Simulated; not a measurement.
Theory: DFT PBE, scalar-relativistic, plane waves, PAW. Settings: cutoff 420 eV, Γ-centred meshes spaced at most about 0.3 Å⁻¹, and about 0.25 Å⁻¹ or finer for metals (2π included), Gaussian smearing. No spin polarisation.

All energies are static (0 K, no zero-point motion).

Question: Order these relaxed structures of TaW₂N₄ by energy, lowest first, with the energy over the lowest of them.
A.

```
Ta W N
1.0
     0.00000    4.34715    4.34715
     4.34715    0.00000    4.34715
     4.34715    4.34715    0.00000
Ta W N
2 4 8
Cartesian
  4.3471 4.3471 4.3471
  6.5207 6.5207 6.5207
  1.0868 3.2604 3.2604
  3.2604 1.0868 3.2604
  3.2604 3.2604 1.0868
  1.0868 1.0868 1.0868
  5.4686 3.2257 5.4686
  5.4686 5.4686 3.2257
  3.2257 5.4686 5.4686
  3.2257 3.2257 3.2257
  7.6422 7.6422 7.6422
  7.6422 5.3992 5.3992
  5.3992 5.3992 7.6422
  5.3992 7.6422 5.3992
```

B.

```
Ta W N
1.0
    -2.12593    2.12593    4.17954
     2.12593   -2.12593    4.17954
     2.12593    2.12593   -4.17954
Ta W N
1 2 4
Direct
  0.00000 0.00000 0.00000
  0.25000 0.75000 0.50000
  0.75000 0.25000 0.50000
  0.73945 0.73945 0.00000
  0.26055 0.26055 0.00000
  0.00000 0.50000 0.50000
  0.50000 0.00000 0.50000
```

Answer: B (0 meV/atom), A (71 meV/atom). Forms: B I4/mmm; A spinel type, Fd-3m. Counting N atoms around Ta and W (those within 1.25 times the shortest such distance or 1.15 times the sum of covalent radii, 1.27 where that leaves under three): B has Ta 6, W 6; A has Ta 4, W 6. Both come from invented guesses. The lowest form computed is the arrangement of B in a distorted form (C2/m), 36 meV/atom below it.

Spin–orbit coupling, which can matter for Ta and W, is left out. A magnetic state wasn't ruled out in cells without spin, among them I4/mmm. Cells relaxed within their symmetry can be saddle points. Some types were kept out of the candidates beforehand, so the set may lack a known form.
